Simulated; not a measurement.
Method: DFT PBE, scalar-relativistic, plane waves, PAW. Settings: cutoff 420 eV, Γ-centred meshes spaced at most about 0.3 Å⁻¹, and about 0.25 Å⁻¹ or finer for metals (2π included), Gaussian smearing. No spin polarisation.

Each guess is relaxed in cell and atoms at zero pressure, on a coarse mesh first where it starts far from rest and then on a converged one. The steps can't lower the symmetry of the start, but it can rise. Energies are static (0 K, no zero-point motion).

Two unrelaxed guesses for Y2SiF2:

Guess 1.

```yaml
crystal:
  lattice:
    - [-2.00687, 2.00687, 5.81762]
    - [2.00687, -2.00687, 5.81762]
    - [2.00687, 2.00687, -5.81762]
  atoms:
    - { symbol: Y, position: [0.37500, 0.37500, 0.00000] }
    - { symbol: Y, position: [0.62500, 0.62500, 0.00000] }
    - { symbol: Si, position: [0.00000, 0.00000, 0.00000] }
    - { symbol: F, position: [0.75000, 0.25000, 0.50000] }
    - { symbol: F, position: [0.25000, 0.75000, 0.50000] }
```

Guess 2.

```yaml
crystal:
  lattice:
    - [3.86906, -3.92146, 0.00000]
    - [3.86906, 3.92146, 0.00000]
    - [0.00000, 0.00000, 3.74632]
  atoms:
    - { symbol: Y, position: [0.22600, 0.22600, 0.50000] }
    - { symbol: Y, position: [0.77400, 0.77400, 0.50000] }
    - { symbol: Si, position: [0.00000, 0.00000, 0.00000] }
    - { symbol: F, position: [0.75000, 0.25000, 0.00000] }
    - { symbol: F, position: [0.25000, 0.75000, 0.00000] }
```

Problem. Which guess leads to the lower structure, and by how much?

Solution. Guess 1 ends lower, by 0.67 eV/atom. Guess 1: I4/mmm at 18.7 Å³/atom → I4/mmm at 17.2 Å³/atom; Guess 2: Cmmm at 22.7 Å³/atom → Cmmm at 28.3 Å³/atom. The shortest distance is 2.40 Å (Y–F) in the end of guess 1 and 2.41 Å (F–F) in the end of guess 2. End of guess 1. Conventional cell: a = 3.663 Å, c = 12.822 Å. Y has 4 F at 2.40 Å and 4 Si at 3.07 Å; Si is surrounded by 8 Y at 3.07 Å; F is surrounded by 4 Y at 2.40 Å and 4 F at 2.59 Å. End of guess 2. Conventional cell: a = 7.521 Å, b = 11.713 Å, c = 3.216 Å. Y is surrounded by 4 F at 2.55 Å, 2 Si at 2.72 Å and 3 Y at 3.13–3.22 Å; Si has 4 Y at 2.72 Å and 2 Si at 3.22 Å; F has 1 F at 2.41 Å and 4 Y at 2.55 Å.

Ends held by symmetry can be saddle points. Neither end is the lowest form computed: that has space group P-3m1 (No. 164) and lies 7 meV/atom below the better end. No dispersion correction is applied, so the spacing and binding between layers, chains or molecules are poorly described (Cmmm), and this can change margins and order among such cells. Some structure types and database cells were kept out of the candidates from the start, so a known form may be missing.
